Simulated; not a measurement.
# Bands of CuO

```
Cu O
1.0
     3.14794    0.00000    0.00000
    -1.57397    2.72620    0.00000
     0.00000    0.00000    5.38604
Cu O
2 2
Cartesian
  0.0000 1.8175 0.0475
  1.5740 0.9087 2.7405
  0.0000 1.8175 1.9776
  1.5740 0.9087 4.6706
```

Atom numbers follow the list: Cu1, Cu2, O3, O4.

Conventional cell: a = 3.148 Å, b = 3.148 Å, c = 5.386 Å, α = 90.00°, β = 90.00°, γ = 120.00°. Cu (atom 1) is surrounded by 4 O at 1.93 to 1.97 Å. O (atom 3) has 4 Cu at 1.93 to 1.97 Å as nearest neighbours.

The cell was built from the wurtzite type and relaxed in the same program, and has space group P6_3mc; it needn't be a known or the stable phase.

All numbers below come from an electronic-structure code, DFT, PBE, all-electron LAPW, scalar-relativistic.

The runs use a Γ-centred 13×13×7 k mesh, Fermi–Dirac smearing of 0.05 eV, basis error target 1 meV/atom, no spin polarisation.

Points in fractions of the reciprocal vectors of this cell: Γ (0, 0, 0), M (0.5, 0, 0), K (0.333, 0.333, 0), A (0, 0, 0.5), L (0.5, 0, 0.5), H (0.333, 0.333, 0.5). The path joins them by straight lines in the order Γ–M–K–Γ–A–L–H–A–L; legs that retrace an earlier one aren't tabulated. Energies are in eV from the Fermi level.

Problem. Is there a gap?

Solution. none: bands cross the Fermi level, a metal.

Problem. List the levels between -20 and 8 eV at the symmetry points.

Solution. 
Γ: -18.93, -18.31, -6.22, -5.10, -4.73 (×2), -4.42 (×2), -2.17 (×2), -1.89 (×2), -1.89, -0.14 (×2), 0.64, 0.77 (×2), 1.09, 6.10, 7.70
M: -18.25, -18.07, -5.83, -5.69, -4.90, -4.69, -4.64, -4.06, -2.34, -1.86, -1.85, -1.79, -1.77, -1.64, -1.27, -1.18, -0.32, 0.15, 6.29, 7.01, 7.59
K: -18.10 (×2), -5.32, -5.13, -4.91 (×2), -4.72 (×2), -2.36, -2.18 (×2), -2.14, -1.66, -1.32 (×2), -0.69 (×2), -0.45, 7.53
A: -18.63 (×2), -5.79 (×2), -4.60 (×4), -2.01 (×4), -0.80 (×2), 0.31 (×4), 3.48 (×2)
L: -18.16 (×2), -6.07 (×2), -4.63 (×2), -4.39 (×2), -1.96 (×2), -1.83 (×2), -1.66 (×2), -0.62 (×2), -0.47 (×2), 6.09 (×2)
H: -18.10 (×2), -5.56 (×2), -5.23 (×2), -4.22 (×2), -2.24 (×2), -1.79 (×2), -1.54 (×2), -1.11 (×2), -0.49 (×2), 7.98 (×2)

Run time: the run behind this (4 atoms in its input) took 2.3 min of wall time on one thread of AMD EPYC 7R43 (Zen 3), with a peak memory of 0.66 GiB. The command was `dft run input.yaml --threads 1 --pin off --max-ram 4096MiB --backend cpu --events-out ev --progress --plain --runs-dir out`. The host was shared, so the time is rough. The program was a development build.
